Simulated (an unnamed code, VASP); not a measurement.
**One calculation of SnS2, two programs**

File POSCAR:

```
SnS2
1.0
    1.6846742729      0.9726471449      6.2791495393
   -1.6846742729      0.9726471449      6.2791495393
    0.0000000000     -1.9452942899      6.2791495393
Sn S
1 2
Direct
    0.0000218202      0.0000218202      0.0000218202
    0.4198108401      0.4198108401      0.4198108401
    0.2468340064      0.2468340064      0.2468340064
```

The input INCAR.step1:

```
SYSTEM = SnS2
PREC = Accurate
ENCUT = 520
ISMEAR = 0
SIGMA = 0.01
LREAL = .FALSE.
LASPH = .TRUE.
NELM = 100
NBANDS = 20
GGA = PE
ALGO = Normal
EDIFF = 1E-4
LWAVE = .TRUE.
LCHARG = .FALSE.
```

The input INCAR.step2:

```
SYSTEM = SnS2
PREC = Accurate
ENCUT = 520
EDIFF = 1E-6
ISMEAR = 0
SIGMA = 0.01
LREAL = .FALSE.
LASPH = .TRUE.
NELM = 100
ALGO = Normal
ISIF = 2
LWAVE = .FALSE.
LCHARG = .FALSE.
METAGGA = R2SCAN
LMIXTAU = .TRUE.
NBANDS = 20
ISTART = 1
```

KPOINTS

```
regular mesh
0
G
  8 8 8
  0 0 0
```

Input for the unnamed code:

```yaml
crystal:
  lattice:
    - [1.6846742729, 0.9726471449, 6.2791495393]
    - [-1.6846742729, 0.9726471449, 6.2791495393]
    - [0.0, -1.9452942899, 6.2791495393]
  atoms:
    - { symbol: Sn, position: [2.18202e-05, 2.18202e-05, 2.18202e-05] }
    - { symbol: S, position: [0.4198108401, 0.4198108401, 0.4198108401] }
    - { symbol: S, position: [0.2468340064, 0.2468340064, 0.2468340064] }
kpoints:
  mp_grid: { grid: [8, 8, 8] }
  band_path:
    path:
      - [0.0, 0.0, 0.0]
      - [-0.5, -0.5, -0.5]
      - [-0.5, -0.1859108962, -0.8140891038]
      - [-0.1859108962, 0.1859108962, -0.5]
      - [0.0, 0.0, -0.5]
      - [0.0, 0.3429554481, -0.3429554481]
      - [-0.3429554481, 0.0, -0.6570445519]
      - [-0.5, 0.0, -0.5]
      - [0.197917, 0.197917, -0.328125]
    npoints: 1
hamiltonian:
  xc: r2scan
scf:
  occupations: { method: fixed }
  n_extra_bands: 4
output:
  forces: true
  stress: true
  eigenvalues: true
```

Change from the starting cell: epitaxial_xy strain -5.9%.

Alike in both runs: task single point; functional r2SCAN; k mesh 8 × 8 × 8; no spin polarisation.

|  | VASP | unnamed code |
| --- | --- | --- |
| version | VASP 6.6.1 | unnamed code |
| potentials or method | VASP PAW PBE potentials, release 64 (Sn_d, S) | plane waves, PAW |
| plane-wave cutoff (eV) | 520 | 500 |
| occupations | gaussian, width 0.01 eV | fixed |
| valence electrons in the cell | 26 | 26 |

The unnamed code gave:

| Item | Value |
| --- | --- |
| gap on the k mesh at the Fermi level (eV) | 0.60 |
| pressure (GPa) | 11.1 |
| largest component of the traceless stress (GPa) | 10.20 |
| rms of the force components (eV/Å) | 0.022 |

Problem. Which values does VASP return?

Solution. gap on the k mesh at the Fermi level (eV): 0.60; pressure (GPa): 11.1; largest component of the traceless stress (GPa): 10.27; rms of the force components (eV/Å): 0.024.

Atom by atom the forces differ by 0.002 eV/Å (rms over components).

Caveats: the PAW data sets were made with another functional, which shifts forces and pressure a little (VASP); spin-orbit coupling is left out, which moves the levels of the heavy elements. A k mesh can miss the band edges.

Time and hardware:

|  | unnamed code | VASP |
| --- | --- | --- |
| wall time | 5.7 s | not given |
| run on | 4 threads | 1 core |
| processor | Arm Neoverse V1 | Intel Xeon Platinum 8488C (Sapphire Rapids) |
| launch command | `dft run input.yaml --threads 4 --pin off --max-ram 3686MiB --backend cpu --events-out ev --progress --plain --runs-dir out` | `mpirun -np 1 vasp_std > vasp.out` |

Each time is that of a single run on a shared host, so it is rough. A run may also have computed things that aren't shown. The unnamed code was a development build. These times show the scale of the cost.
